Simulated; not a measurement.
Competing defect configurations in rocksalt LiCl, charge −1

Calculated with an electronic-structure code (density functional theory, PAW, plane waves); no spin–orbit coupling unless a column names it. Supercell Cl32Li30Sb, charge −1, a = 10.133 Å, b = 10.133 Å, c = 10.133 Å, α = 90.00°, β = 90.00°, γ = 90.00°, the single k point (¼, ¼, ¼) without its symmetry partners. All starts hold the same atoms, so total energies compare directly. Each was relaxed with PBEsol in a fixed cell; other functionals are single points on PBEsol atoms.

Starts (places in fractions of the cell):
- start 1: Sb started on a Li site and a Li vacancy, 6.20 Å apart on the ideal sites at (0.500, 0.500, 0.500; 0.250, 0.250, 0.000)
- start 2: Sb started on a Li site and a Li vacancy, 8.78 Å apart on the ideal sites at (0.500, 0.500, 0.500; 0.000, 0.000, 0.000)
- start 3: Sb started on a Li site and a Li vacancy, 3.58 Å apart on the ideal sites at (0.500, 0.500, 0.500; 0.250, 0.250, 0.500)
- start 4: Sb started on a Li site and a Li vacancy, 5.07 Å apart on the ideal sites at (0.500, 0.500, 0.500; 0.000, 0.500, 0.500)

Which start is likely to end lowest, and by about how much?

PBEsol: start 1, by 0.01 eV over the next; r²SCAN: start 3, by 0.01 eV over the next.

```tsv
start	PBEsol energy above the lowest (eV)	r²SCAN energy above the lowest (eV)	moment (μB; PBEsol, r²SCAN)	nearest atoms at the end (Å)
start 1	0.00	0.01	0 (no spin)	Cl 2.55, Cl 2.55, Li 2.66, Cl 2.76
start 2	0.08	0.10	0 (no spin)	Cl 2.57, Cl 2.58, Cl 2.73, Li 2.76
start 3	0.01	0.00	0 (no spin)	Cl 2.56, Cl 2.57, Cl 2.87, Cl 2.88
start 4	0.15	0.17	0 (no spin)	Cl 2.56, Cl 2.69, Cl 2.70, Cl 2.89
```

The functionals order the lowest ends differently, within small differences. The two lowest structures lie within 0.01 eV by r²SCAN, inside the errors of such a cell. In start 4 the two lie half a cell apart, so each meets a partner on both sides. In start 1 an atom moved over 1.2 Å, so the end is another structure than the start's name says.

Nearest atoms count from the first placed atom, else from the first vacant site. Each end is a point of small forces, not tested as a minimum, and a lower structure may exist that no start reached.

Run times: 8 timed runs behind this (inputs of 63 atoms) needed 12 s to 3.3 min of wall time each (median 54 s), on 8 threads of various AMD EPYC, Arm Neoverse and Intel Xeon processors. Among them: r2SCAN single point (4 runs), 12 to 59 s each; PBEsol relaxation (3 runs), 50 s to 3.3 min each. Launch command: `dft run in.yaml --threads 8 --pin off --max-ram 13300MiB --runs-dir r --events-out ev --progress --plain`. The times give a sense of scale, and aren't a controlled comparison. The hosts were shared, so the times are rough. The program was a development build.
